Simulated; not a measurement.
All numbers below come from DFT PBE, scalar-relativistic, plane waves, PAW. The final run on the 6-atom cell used 420 eV, a Γ-centred 12×12×4 mesh, 0.10 eV smearing and no spin polarisation.

Formation energies are uncorrected and count from the elements' standard states at the same level.

Q: Give a relaxed trial structure of a trigonal metal that holds Se and 2 more elements, with a formation energy near −0.53 eV/atom and a density near 5.7 g/cm³, in a cell of 6 atoms.

A: NbPdSe₄, space group P-3m1 (No. 164). Around Nb lie 6 Se at 2.64 Å; Pd is surrounded by 6 Se at 2.50 Å; around Se on its first site lie 3 Pd at 2.50 Å; Se on its second site has 3 Nb at 2.64 Å.

```yaml
crystal:
  lattice:
    - [3.60735, 0.00000, 0.00000]
    - [-1.80368, 3.12406, 0.00000]
    - [0.00000, 0.00000, 13.23476]
  atoms:
    - { symbol: Nb, position: [0.00000, 0.00000, 0.50000] }
    - { symbol: Pd, position: [0.00000, 0.00000, 0.00000] }
    - { symbol: Se, position: [0.33333, 0.66667, 0.89518] }
    - { symbol: Se, position: [0.33333, 0.66667, 0.37786] }
    - { symbol: Se, position: [0.66667, 0.33333, 0.62214] }
    - { symbol: Se, position: [0.66667, 0.33333, 0.10482] }
```

* Volume per atom: 24.9 Å³
* Density: 5.7 g/cm³
* Energy over the elements: −0.53 eV/atom
* Gap on the 12×12×4 mesh of the 6-atom cell: 0 eV (a metal)

It was reached by relaxing an invented guess, and it needn't be the stable form of this composition. Other answers may fit too; this one was computed.

No dispersion correction is applied, so the spacing and binding between layers, chains or molecules are poorly described. An odd number of electrons in the primitive cell allows no gap without spin; a larger cell or a magnetic state could open one. The reference form of Se is held partly by dispersion forces, which this level lacks. Symmetry constrained the relaxation, so the result can be a saddle point.

Wall-clock times with 6 atoms in the input, where recorded: PBE single point (3 runs), 1.6 to 6.9 s each; PBE cell relaxation, 14 s. They ran on 4 threads of Intel Xeon Platinum 8488C (Sapphire Rapids). Launch command: `dft run input.yaml --threads 4 --pin off --max-ram 8192MiB --backend cpu --events-out ev --progress --plain --runs-dir out`. This isn't a like-for-like benchmark. The hosts were shared, and the program was a development build.
